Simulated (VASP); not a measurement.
# PbO: gap at finite temperature by one special displaced supercell

PbO, P4/nmm (no. 129), 4 atoms in the cell. PBEsol, special (one-shot) thermal displacements in a supercell; PAW potentials Pb_d, O (PBE set).

Variation: as recommended; Supercell: 3 × 3 × 2.

## Input

INCAR.step1:
```
PREC = Accurate ; ENCUT = 460
EDIFF = 1E-8 ; LREAL = False
LASPH = True ; LWAVE = False
LCHARG = False ; ALGO = Normal
NELM = 100 ; ISMEAR = 0
SIGMA = 0.01 ; EFERMI = MIDGAP
GGA = PS ; IBRION = 2
ISIF = 3 ; NSW = 60
EDIFFG = -0.001
```

INCAR.step2:
```
PREC = Accurate ; ENCUT = 460
EDIFF = 1E-7 ; LREAL = False
LASPH = True ; LWAVE = False
LCHARG = False ; ALGO = Normal
NELM = 100 ; ISMEAR = 0
SIGMA = 0.01 ; EFERMI = MIDGAP
GGA = PS ; IBRION = 6
NFREE = 2 ; POTIM = 0.015
NSW = 1 ; PHON_LMC = True
PHON_NSTRUCT = 0 ; PHON_NTLIST = 5
PHON_TLIST = 0.0 150.0 300.0 450.0 600.0 ; KPAR = 2
```

INCAR.step3:
```
PREC = Normal ; ENCUT = 460
EDIFF = 1E-6 ; LREAL = Auto
LASPH = True ; LWAVE = False
LCHARG = False ; ALGO = Normal
NELM = 100 ; ISMEAR = 0
SIGMA = 0.01 ; EFERMI = MIDGAP
GGA = PS ; NCORE = 2
NBANDS = 384
```

KPOINTS.step1:
```
k-points
0
Gamma
  8 8 6
```

KPOINTS.step2:
```
Automatic mesh
0
Gamma
  1 1 2
  0 0 0
```

POSCAR.step1:
```
PbO
1.0
    3.9900000000      0.0000000000      0.0000000000
    0.0000000000      3.9900000000      0.0000000000
    0.0000000000      0.0000000000      5.0100000000
Pb O
2 2
Direct
    0.5000000000      0.0000000000      0.7600000000
    0.0000000000      0.5000000000      0.2400000000
    0.5000000000      0.5000000000      0.0000000000
    0.0000000000      0.0000000000      0.0000000000
```

POSCAR.step2:
```
Pb O
 1.0000000000000000
    11.9548456257132152    0.0000000000000000    0.0000000000000000
     0.0000000000000000   11.9548456257132152    0.0000000000000000
     0.0000000000000000    0.0000000000000000    9.9625745413774318
 Pb  O
  36  36
Direct
  0.1666666666666667  0.0000000000000000  0.3810070165192064
  0.1666666666666667  0.0000000000000000  0.8810070165192064
  0.1666666666666667  0.3333333333333333  0.3810070165192064
  0.1666666666666667  0.3333333333333333  0.8810070165192064
  0.1666666666666667  0.6666666666666666  0.3810070165192064
  0.1666666666666667  0.6666666666666666  0.8810070165192064
  0.4999999999999999  0.0000000000000000  0.3810070165192064
  0.4999999999999999  0.0000000000000000  0.8810070165192064
  0.4999999999999999  0.3333333333333333  0.3810070165192064
  0.4999999999999999  0.3333333333333333  0.8810070165192064
  0.4999999999999999  0.6666666666666666  0.3810070165192064
  0.4999999999999999  0.6666666666666666  0.8810070165192064
  0.8333333333333333  0.0000000000000000  0.3810070165192064
  0.8333333333333333  0.0000000000000000  0.8810070165192064
  0.8333333333333333  0.3333333333333333  0.3810070165192064
  0.8333333333333333  0.3333333333333333  0.8810070165192064
  0.8333333333333333  0.6666666666666666  0.3810070165192064
  0.8333333333333333  0.6666666666666666  0.8810070165192064
  0.0000000000000000  0.1666666666666667  0.1189929834807936
  0.0000000000000000  0.1666666666666667  0.6189929834807936
  0.0000000000000000  0.4999999999999999  0.1189929834807936
  0.0000000000000000  0.4999999999999999  0.6189929834807936
  0.0000000000000000  0.8333333333333333  0.1189929834807936
  0.0000000000000000  0.8333333333333333  0.6189929834807936
  0.3333333333333333  0.1666666666666667  0.1189929834807936
  0.3333333333333333  0.1666666666666667  0.6189929834807936
  0.3333333333333333  0.4999999999999999  0.1189929834807936
  0.3333333333333333  0.4999999999999999  0.6189929834807936
  0.3333333333333333  0.8333333333333333  0.1189929834807936
  0.3333333333333333  0.8333333333333333  0.6189929834807936
  0.6666666666666666  0.1666666666666667  0.1189929834807936
  0.6666666666666666  0.1666666666666667  0.6189929834807936
  0.6666666666666666  0.4999999999999999  0.1189929834807936
  0.6666666666666666  0.4999999999999999  0.6189929834807936
  0.6666666666666666  0.8333333333333333  0.1189929834807936
  0.6666666666666666  0.8333333333333333  0.6189929834807936
  0.1666666666666667  0.1666666666666667  0.0000000000000000
  0.1666666666666667  0.1666666666666667  0.4999999999999999
  0.1666666666666667  0.4999999999999999  0.0000000000000000
  0.1666666666666667  0.4999999999999999  0.4999999999999999
  0.1666666666666667  0.8333333333333333  0.0000000000000000
  0.1666666666666667  0.8333333333333333  0.4999999999999999
  0.4999999999999999  0.1666666666666667  0.0000000000000000
  0.4999999999999999  0.1666666666666667  0.4999999999999999
  0.4999999999999999  0.4999999999999999  0.0000000000000000
  0.4999999999999999  0.4999999999999999  0.4999999999999999
  0.4999999999999999  0.8333333333333333  0.0000000000000000
  0.4999999999999999  0.8333333333333333  0.4999999999999999
  0.8333333333333333  0.1666666666666667  0.0000000000000000
  0.8333333333333333  0.1666666666666667  0.4999999999999999
  0.8333333333333333  0.4999999999999999  0.0000000000000000
  0.8333333333333333  0.4999999999999999  0.4999999999999999
  0.8333333333333333  0.8333333333333333  0.0000000000000000
  0.8333333333333333  0.8333333333333333  0.4999999999999999
  0.0000000000000000  0.0000000000000000  0.0000000000000000
  0.0000000000000000  0.0000000000000000  0.4999999999999999
  0.0000000000000000  0.3333333333333333  0.0000000000000000
  0.0000000000000000  0.3333333333333333  0.4999999999999999
  0.0000000000000000  0.6666666666666666  0.0000000000000000
  0.0000000000000000  0.6666666666666666  0.4999999999999999
  0.3333333333333333  0.0000000000000000  0.0000000000000000
  0.3333333333333333  0.0000000000000000  0.4999999999999999
  0.3333333333333333  0.3333333333333333  0.0000000000000000
  0.3333333333333333  0.3333333333333333  0.4999999999999999
  0.3333333333333333  0.6666666666666666  0.0000000000000000
  0.3333333333333333  0.6666666666666666  0.4999999999999999
  0.6666666666666666  0.0000000000000000  0.0000000000000000
  0.6666666666666666  0.0000000000000000  0.4999999999999999
  0.6666666666666666  0.3333333333333333  0.0000000000000000
  0.6666666666666666  0.3333333333333333  0.4999999999999999
  0.6666666666666666  0.6666666666666666  0.0000000000000000
  0.6666666666666666  0.6666666666666666  0.4999999999999999
```

Commands (each step's output is kept before the next begins; the step before writes the POSCAR.T files):
```
cat potpaw_PBE.64/Pb_d/POTCAR potpaw_PBE.64/O/POTCAR > POTCAR
cp INCAR.step1 INCAR
cp KPOINTS.step1 KPOINTS
cp POSCAR.step1 POSCAR
mpirun -np 8 vasp_std > vasp.out
cp CONTCAR POSCAR
cp INCAR.step2 INCAR
cp KPOINTS.step2 KPOINTS
cp POSCAR.step2 POSCAR
mpirun -np 8 vasp_std > vasp.out
cp INCAR.step3 INCAR
mpirun -np 8 vasp_std > vasp.out
cp POSCAR.T=0. POSCAR
mpirun -np 8 vasp_std > vasp.out
cp POSCAR.T=150. POSCAR
mpirun -np 8 vasp_std > vasp.out
cp POSCAR.T=300. POSCAR
mpirun -np 8 vasp_std > vasp.out
cp POSCAR.T=450. POSCAR
mpirun -np 8 vasp_std > vasp.out
cp POSCAR.T=600. POSCAR
mpirun -np 8 vasp_std > vasp.out
```

## Result

- Zero-point change of the gap (meV): -42
- Gap with the atoms at rest (eV): 1.884
- Atoms: 72

Gap at the supercell's Gamma point:

| T (K) | averaged edges (eV) | extreme levels (eV) | change (meV) |
|---|---|---|---|
| 0 | 1.841 | 1.841 | -42.5 |
| 150 | 1.869 | 1.869 | -15.0 |
| 300 | 1.873 | 1.873 | -11.2 |
| 450 | 1.859 | 1.859 | -24.7 |
| 600 | 1.830 | 1.830 | -53.6 |

Limits: The shift is that of supercells of 72 atoms and isn't converged in their size; the gap is that between states which the supercell folds onto Gamma, and can miss the true band edges; runs without spin-orbit coupling miss its shifts and splittings of the bands, which are large with heavy elements; in this polar crystal the coupling to long waves, often the larger part of the shift, is missing.

VASP 6.6.1 took 6157 s on 8 cores (Intel Xeon Platinum 8259CL @ 2.50GHz (Skylake/Cascade Lake)), a shared host.
